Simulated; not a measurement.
MoSe2 as a 1T monolayer was relaxed with 5 functionals in a plane-wave code, cell and atoms free, the symmetry of the start kept (meshes: PBE 6×6×1, r2SCAN 12×12×1, PBEsol 12×12×1, LDA 12×12×1, HSE06 6×6×1). Values at 0 K without nuclear motion; spin polarisation is off, and the phase may be a hypothetical one.

The HSE06 result:
```
Mo Se
1.0
     3.24484    0.00000    0.00000
    -1.62242    2.81011    0.00000
     0.00000    0.00000   30.47991
Mo Se
1 2
Direct
  0.00000 0.00000 0.29528
  0.33333 0.66667 0.35109
  0.66667 0.33333 0.23946
```
Two periodic directions, a and b.

The sheet's in-plane cell has a = 3.245 Å, b = 3.245 Å (γ = 120.0°), and its outermost atoms lie 3.40 Å apart along the normal. Around Mo lie 6 Se at 2.53 Å; around Se lie 3 Mo at 2.53 Å.

(1) Order the functionals by the relaxed area, smallest first.
A. PBEsol
B. HSE06
C. PBE
D. r2SCAN
E. LDA

(2) How does the cell change with PBEsol?

(3) What lattice does r2SCAN give?

(4) Held at the r2SCAN cell, what mean stress do LDA and PBE find, and does its sign point to their own minimum?

The cell is metallic with PBE, r2SCAN, PBEsol, LDA, HSE06, and these meshes limit the relaxed cells of a metal.

Results:

(1) E (2.94 Å²/atom), A (2.99 Å²/atom), B (3.04 Å²/atom), C (3.11 Å²/atom), D (3.16 Å²/atom).

(2) a = 3.217 Å; the area differs by -1.7 % from HSE06's. Mo is surrounded by 6 Se at 2.54 Å; Se is surrounded by 3 Mo at 2.54 Å.

(3) a = 3.307 Å; the area differs by +3.9 % from HSE06's. Around Mo lie 6 Se at 2.55 Å; around Se lie 3 Mo at 2.55 Å.

(4) Not in every case. LDA -4.21 N/m, and its relaxed area is -6.9 % from r2SCAN's; PBE +0.28 N/m, and its relaxed area is -1.5 % from r2SCAN's. Compression counts positive, so a positive stress asks for a larger cell. For PBE the signs differ: the stress is read with the atoms held, and they move too when that functional relaxes the cell.

Run times: 7 timed runs behind this (inputs of 3 atoms) took 4.5 s to 2.8 min of wall time each (median 11 s), on 2 threads of AMD EPYC 7R13 (Zen 3), plus one NVIDIA H100 GPU for 5 of the runs. For example: LDA single point, 4.5 s on 2 threads; r2SCAN relaxation, 6.3 s on one NVIDIA H100 GPU, with 2 threads; PBEsol relaxation, 11 s on one NVIDIA H100 GPU, with 2 threads; HSE06 relaxation, 2.8 min on one NVIDIA H100 GPU, with 2 threads. This isn't a like-for-like benchmark. The hosts were shared, and the program was a development build.
